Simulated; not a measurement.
An input:

```yaml
crystal:
  lattice:
    - [3.0013002013, 0.0, 0.0]
    - [0.0, 3.0013002013, 0.0]
    - [0.0, 0.0, 3.0013002013]
  atoms:
    - { symbol: Sn, position: [0.0, 0.0, 0.0] }
hamiltonian:
  xc: lda
  pseudopotentials:
    kind: paw
    paw:
      Sn: "pseudopotentials/Sn.paw"
basis:
  ecutwfc: 420
  fft_grid_basis: typed
kpoints:
  mp_grid: { grid: [17, 17, 17], shift: [0, 0, 0] }
magnetization:
  spin_polarized: false
scf:
  occupations: { method: fermi_dirac, width: 0.1 }
```

Terminal output

```
Warning: the record states the generating functional pbe (its physics header spells it `PBE`), which answers neither for hamiltonian.xc's functional nor for the lda family's — results may be inconsistent (PPs are generated against a specific XC)
Engine: dft, aarch64-unknown-linux-gnu
Pseudopotentials: kind: paw
Pseudopotential: Sn, paw, valence charge 14, recommended cutoff 420 eV (normal) 
Functional definition: SPW92
  exchange = slater_x
  correlation = pw_c
Crystal: 1 atoms, lattice volume = 27.035 Å³
Basis set: ecut = 420 eV, 515 PW (Γ)
Bands: 11, of which v1, the nominal top of the filled ones, is band 7 counted from 1 (6 counted from 0)
Symmetry: 48 space group operations
Space group: Pm-3m (ITA 221), of the structure as read, at distance tolerance 3.0e-5 Å
k-points: 165 of 4913
Non-local potential: Sn, projectors of the file, l = 0: 2, l = 1: 2, l = 2: 2, l = 3: 2
PAW form: soft (Blöchl's): semilocal exchange-correlation on the pseudo side does not see the compensation charge
PAW frozen core: Sn, regenerated for the run's functional, and the local potential with it (the file was generated under x = pbe(κ = 0.804, μ = 0.2195149727645171), c = pbe(β = 0.06672455060314922))
PAW one-centre angular grid: Sn, 590 points (default); XC on 64 Gauss nodes
Initial density: superposition of atomic densities (neutral atoms: chi_scale 0, normalization atom), corrected by the library's trained network
Initial wavefunctions: pseudopotential atomic-orbital guess
Functional: x = slater, c = lda
SCF iter   1: F=—  HF=-5879.510898 eV  |F-HF|=—  |Δ(HF+E_count)|=         —  Δρ=6.60e-3  dr2=4.87e-3  ethr=1.77e-3  ⟨swp⟩=5.1  Hψ=10771  notcnv=0
SCF iter   2: F=—  HF=-5879.508413 eV  |F-HF|=—  |Δ(HF+E_count)|=   2.48e-3  Δρ=3.52e-3  dr2=1.43e-3  ethr=3.48e-5  ⟨swp⟩=1.6  Hψ=3233  notcnv=0
SCF iter   3: F=—  HF=-5879.507890 eV  |F-HF|=—  |Δ(HF+E_count)|=   5.24e-4  Δρ=1.80e-4  dr2=5.69e-6  ethr=1.02e-5  ⟨swp⟩=2.0  Hψ=2612  notcnv=0
SCF iter   4: F=—  HF=-5879.507885 eV  |F-HF|=—  |Δ(HF+E_count)|=   4.23e-6  Δρ=1.13e-4  dr2=1.86e-6  ethr=4.07e-8  ⟨swp⟩=2.0  Hψ=2955  notcnv=0
iter 5 did not close the SCF: its close was put off for the readings that it lacked (scf_convergence_deferred on its scf_iter line)
SCF iter   5: F=-5879.507884 eV  HF=-5879.507884 eV  |F-HF|=6.18e-8  |Δ(HF+E_count)|=   1.07e-6  Δρ=1.59e-5  dr2=5.34e-8  ethr=1.33e-8  ⟨swp⟩=2.0  Hψ=2945  notcnv=0
SCF iter   6: F=-5879.507884 eV  HF=-5879.507884 eV  |F-HF|=7.93e-9  |Δ(HF+E_count)|=   2.73e-8  Δρ=5.71e-6  dr2=6.35e-9  ethr=3.81e-10  ⟨swp⟩=1.0  Hψ=5307  notcnv=0
SCF 1 converged in 6 iterations: F = -5879.507884 eV  dr2 = 6.35e-9
SCF converged after 6 iterations
Free energy (F): -5879.507884 eV
Harris-Foulkes:  -5879.507884 eV  (|F-HF|=7.93e-9)
Internal energy: -5879.489719 eV  (E = F + TS)
E sigma→0 (E₀):  -5879.498802 eV
Entropy (-TS):   -0.018165 eV (-18.165 meV/atom)
Fermi energy:    10.360258 eV
--- Per-component energies (eV) ---
  E_band       = -85.842878
  E_kinetic    = 188.557064
  E_local      = -872.218347  (includes V_loc(G=0)·N_el)
  E_nonlocal   = -27.962438
  E_hartree    = 539.966142
  E_xc         = -379.408580
  E_vxc        = -99.100960  (∫ρ·V_xc dr)
  E_paw        = -3994.794761  (= ΣΔE_a)
  E_vpaw       = -355.047027  (= ΣTr[D̂ρ^β])
  E_aug_tail   = -0.000000  (compensation charges beyond the density's cutoff)
  E_ewald      = -1334.053696
  E_core_change = 0.424898  (= ΣΔE_core)
  E_smearing   = -0.018165  (= −TS)
  E_closure    = -0.000000  (closes the sum)
  Σ components = -5879.507884   (vs F -5879.507884, Δ=0.00e0)
```

Launched by

```sh
dft run input.yaml --threads 2 --pin off --max-ram 5120MiB --backend cpu --events-out ev --progress --plain --runs-dir out
```

On 2 threads of Arm Neoverse V2 (shared host) this took about 1.2 s of wall time and 2.3 s of CPU time.
